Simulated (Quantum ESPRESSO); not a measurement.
# N on fcc sites of Co(0001), stepped through the coverage, part 8 of 10

Aim: how the results for N on fcc sites of Co(0001) change with the coverage.

Quantum ESPRESSO 7.5; plane-wave DFT, PBE, GBRV ultrasoft pseudopotentials.

So far. Step 8 (Ground state, 0.1667 ML): Inside the slab this potential holds the local part of the pseudopotentials, which can be repulsive at the nuclei; only its value in the vacuum has a meaning of its own. Step 9 (Relaxing the ions, 0.75 ML): The relaxation lowers the energy by 116 meV an atom. On the free atoms the largest force ends at 0.007 eV/Å.

**10. SCF with pw.x, 0.75 ML**

Input file m6.esm.in:

```
&control
  prefix = 'm6.esm'
  outdir = './out'
  pseudo_dir = './pseudo'
  calculation = 'scf'
  tprnfor = .true.
/
&system
  ibrav = 0
  nat = 15
  ntyp = 2
  ecutwfc = 40
  ecutrho = 200
  occupations = 'smearing'
  smearing = 'mv'
  degauss = 0.02
  assume_isolated = 'esm'
  esm_bc = 'bc1'
  nspin = 2
  starting_magnetization(1) = 0.28
/
&electrons
  conv_thr = 1e-07
  mixing_beta = 0.25
  electron_maxstep = 160
  mixing_mode = 'local-TF'
  mixing_ndim = 12
/
ATOMIC_SPECIES
  Co  58.9332  co_pbe_v1.2.uspp.F.UPF
  N   14.0070  n_pbe_v1.2.uspp.F.UPF
CELL_PARAMETERS angstrom
  4.98149698400000 0.00000000000000 0.00000000000000
  2.49074849200000 4.31410293701956 0.00000000000000
  0.00000000000000 0.00000000000000 19.22005779648325
ATOMIC_POSITIONS crystal
  Co  0.833333333300 0.333333333300 -0.134682892050
  Co  0.333333333300 0.833333333300 -0.134682892050
  Co  0.333333333300 0.333333333300 -0.134682892050
  Co  0.833333333300 0.833333333300 -0.134682892050
  Co  0.166666666700 0.666666666700 -0.029785422350
  Co  0.666666666700 0.166666666700 -0.029785422350
  Co  0.666666666700 0.666666666700 -0.029785422350
  Co  0.166666666700 0.166666666700 -0.029785422350
  Co  0.834264265700 0.331471468600 0.083919144650
  Co  0.331471468600 0.834264265700 0.083919144650
  Co  0.333333333300 0.333333333300 0.078664861250
  Co  0.834264265700 0.834264265700 0.083919144650
  N   0.000596125100 0.499701937400 0.134682892050
  N   0.499701937400 0.000596125100 0.134682892050
  N   0.499701937400 0.499701937400 0.134682892050
K_POINTS automatic
  5 5 1 0 0 0
```

Launch:

```sh
OMP_NUM_THREADS=1 mpirun -n 8 pw.x -nk 2 -in m6.esm.in > m6.esm.out
```

What it wrote:

```text
[banner, memory and clock lines left out]
Program PWSCF v.7.5 starts
[...]
Message from routine setup:
[...]
number of electrons       =       219.00
     number of Kohn-Sham states=          132
     kinetic-energy cutoff     =      40.0000  Ry
     charge density cutoff     =     200.0000  Ry
[...]
number of k points=     5  Marzari-Vanderbilt smearing, width (Ry)=  0.0200
[...]
Dense  grid:   133027 G-vectors     FFT dimensions: (  45,  45, 180)
[...]
negative rho (up, down):  1.618E-04 9.822E-05
     Starting wfcs are  168 randomized atomic wfcs
[...]
negative rho (up, down):  2.227E-01 1.387E-01
[...]
estimated scf accuracy    <     981.58773694 Ry
     total magnetization       =    12.87 Bohr mag/cell
     absolute magnetization    =    17.55 Bohr mag/cell
[...]
negative rho (up, down):  2.848E-01 7.851E-02
[...]
estimated scf accuracy    <      66.99771173 Ry
     total magnetization       =    17.65 Bohr mag/cell
     absolute magnetization    =    21.90 Bohr mag/cell
[...]
negative rho (up, down):  2.487E-01 8.393E-02
[...]
estimated scf accuracy    <      31.56724796 Ry
     total magnetization       =    20.41 Bohr mag/cell
     absolute magnetization    =    23.24 Bohr mag/cell
[...]
negative rho (up, down):  2.050E-01 8.182E-02
[...]
estimated scf accuracy    <       6.42951954 Ry
     total magnetization       =    18.48 Bohr mag/cell
     absolute magnetization    =    21.54 Bohr mag/cell
[...]
negative rho (up, down):  2.036E-01 8.073E-02
[...]
estimated scf accuracy    <      16.56598248 Ry
     total magnetization       =    17.06 Bohr mag/cell
     absolute magnetization    =    19.08 Bohr mag/cell
[...]
negative rho (up, down):  1.720E-01 7.540E-02
[...]
estimated scf accuracy    <      16.06634793 Ry
     total magnetization       =    17.16 Bohr mag/cell
     absolute magnetization    =    19.18 Bohr mag/cell
[...]
negative rho (up, down):  1.204E-01 5.877E-02
[...]
estimated scf accuracy    <      13.56362409 Ry
     total magnetization       =    15.65 Bohr mag/cell
     absolute magnetization    =    18.46 Bohr mag/cell
[...]
negative rho (up, down):  1.175E-01 5.835E-02
[...]
estimated scf accuracy    <      36.49235128 Ry
     total magnetization       =    15.15 Bohr mag/cell
     absolute magnetization    =    17.87 Bohr mag/cell
[...]
negative rho (up, down):  1.035E-01 5.537E-02
[...]
estimated scf accuracy    <      33.81507617 Ry
     total magnetization       =    15.71 Bohr mag/cell
     absolute magnetization    =    18.32 Bohr mag/cell
[...]
negative rho (up, down):  7.168E-02 5.033E-02
[...]
estimated scf accuracy    <      28.40672224 Ry
     total magnetization       =    16.15 Bohr mag/cell
     absolute magnetization    =    18.60 Bohr mag/cell
[...]
negative rho (up, down):  5.388E-02 4.098E-02
[...]
estimated scf accuracy    <       8.60891735 Ry
     total magnetization       =    19.47 Bohr mag/cell
     absolute magnetization    =    20.80 Bohr mag/cell
[...]
negative rho (up, down):  3.720E-02 3.291E-02
[...]
estimated scf accuracy    <       0.90729786 Ry
     total magnetization       =    16.72 Bohr mag/cell
     absolute magnetization    =    18.81 Bohr mag/cell
[...]
negative rho (up, down):  1.762E-04 1.581E-04
[...]
estimated scf accuracy    <       0.00008835 Ry
     total magnetization       =    15.06 Bohr mag/cell
     absolute magnetization    =    16.94 Bohr mag/cell
[...]
negative rho (up, down):  1.672E-04 1.699E-04
[...]
estimated scf accuracy    <       0.00001081 Ry
     total magnetization       =    15.07 Bohr mag/cell
     absolute magnetization    =    16.95 Bohr mag/cell
[...]
negative rho (up, down):  1.905E-04 1.741E-04
[...]
estimated scf accuracy    <       0.00000410 Ry
     total magnetization       =    15.07 Bohr mag/cell
     absolute magnetization    =    16.95 Bohr mag/cell
[...]
negative rho (up, down):  1.764E-04 1.528E-04
[...]
estimated scf accuracy    <       0.00000204 Ry
     total magnetization       =    15.07 Bohr mag/cell
     absolute magnetization    =    16.96 Bohr mag/cell
[...]
negative rho (up, down):  1.791E-04 1.520E-04
[...]
estimated scf accuracy    <       0.00000621 Ry
     total magnetization       =    15.07 Bohr mag/cell
     absolute magnetization    =    16.96 Bohr mag/cell
[...]
negative rho (up, down):  2.029E-04 1.869E-04
[...]
estimated scf accuracy    <       0.00000271 Ry
     total magnetization       =    15.07 Bohr mag/cell
     absolute magnetization    =    16.96 Bohr mag/cell
[...]
negative rho (up, down):  2.191E-04 1.984E-04
[...]
estimated scf accuracy    <       0.00000117 Ry
     total magnetization       =    15.07 Bohr mag/cell
     absolute magnetization    =    16.96 Bohr mag/cell
[...]
negative rho (up, down):  2.143E-04 1.904E-04
[...]
estimated scf accuracy    <       0.00000053 Ry
     total magnetization       =    15.07 Bohr mag/cell
     absolute magnetization    =    16.96 Bohr mag/cell
[...]
negative rho (up, down):  2.193E-04 1.950E-04
[...]
estimated scf accuracy    <       0.00000045 Ry
     total magnetization       =    15.08 Bohr mag/cell
     absolute magnetization    =    16.96 Bohr mag/cell
[...]
negative rho (up, down):  2.157E-04 1.971E-04
[...]
the Fermi energy is    -5.8254 ev
!    total energy              =   -3641.73026474 Ry
     estimated scf accuracy    <       0.00000009 Ry
     smearing contrib. (-TS)   =       0.01116476 Ry
     internal energy E=F+TS    =   -3641.74142950 Ry
[...]
one-electron contribution =   29797.68358802 Ry
     hartree contribution      =  -14948.10753673 Ry
     xc contribution           =    -407.51647609 Ry
     ewald contribution        =  -18083.80100470 Ry
     total magnetization       =    15.08 Bohr mag/cell
     absolute magnetization    =    16.97 Bohr mag/cell
     convergence has been achieved in  52 iterations
     negative rho (up, down):  2.157E-04 1.971E-04
[...]
Total force =     0.058159     Total SCF correction =     0.001772
[...]
```

Elapsed: 10 min, on 8 MPI ranks of Arm Neoverse N1, shared host; peak memory 1.4 GiB.

Numbers from this step:

```
free energy                                                    : -49548.2644 eV
Fermi energy                                                   : -5.825 eV
absolute magnetization                                         : 16.97 μB
vacuum line at the lower end of the cell, over the Fermi level : 5.122 eV
vacuum line at the upper end of the cell, over the Fermi level : 6.528 eV
```

Inside the slab this potential holds the local part of the pseudopotentials, which can be repulsive at the nuclei; only its value in the vacuum has a meaning of its own.

(Continued in part 9 of 10.)

[Logs are printed without paths, hosts, clocks, repeated set-up lines and the standing remarks that a program may print on its own settings, such as how far it seeks lower states.]

[Hosts, paths, dates, database ids (printed as entryN), source tags and the programs' standing remarks are cut or masked in the printed files.]

[Maps of the electrostatic potential energy from the unnamed code leave out the sawtooth potential of an applied field or a dipole correction, so their vacuum need not be flat; planar profiles and work functions include it.]
